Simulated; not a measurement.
# Be3Hg and its competing phases

Theory: DFT PBE, scalar-relativistic, plane waves, PAW. Settings: cutoff 420 eV, Γ-centred meshes spaced at most about 0.3 Å⁻¹, and about 0.25 Å⁻¹ or finer for metals (2π included), Gaussian smearing. No spin polarisation.

Energies over the elements count from the elements' standard structures at the same level, with no fitted energy shifts. The references include crystalline Hg.

Temperature and zero-point effects are left out. These runs have no spin–orbit coupling, which can matter for Hg.

The competitors are the elements and 1 reference phase of this chemical system (from databases or known types: Be2Hg), relaxed at the same level; other known phases may be missing.

The candidate was reached from: CdIn3 type (Fm-3m).

```
CELL_PARAMETERS angstrom
0.00000 2.86109 2.86109
2.86109 0.00000 2.86109
2.86109 2.86109 0.00000
ATOMIC_POSITIONS crystal
Be 0.25000 0.25000 0.25000
Be 0.75000 0.75000 0.75000
Be 0.50000 0.50000 0.50000
Hg 0.00000 0.00000 0.00000
```

Question: Where does it stand against these competitors?

Answer: Not stable. Its formation energy is 0.527 eV/atom. The lowest competing mixture at this composition is this:

| phase | space group | source | share of atoms | ΔE_f (eV/atom) |
| --- | --- | --- | --- | --- |
| Be | - | element | 0.7500 | 0.000 |
| Hg | - | element | 0.2500 | -0.0188 |

The lowest database cell of Hg (-0.0188) lies slightly below the reference, hence the non-zero entry.

The mixture lies at -0.005 eV/atom, and the candidate lies 0.53 eV/atom above it. The candidate matches no cell in the subsets of the Crystallography Open Database and the Materials Project at hand. A phase this far over the hull is unlikely to be made. It has the BiF3 (D0_3) type.
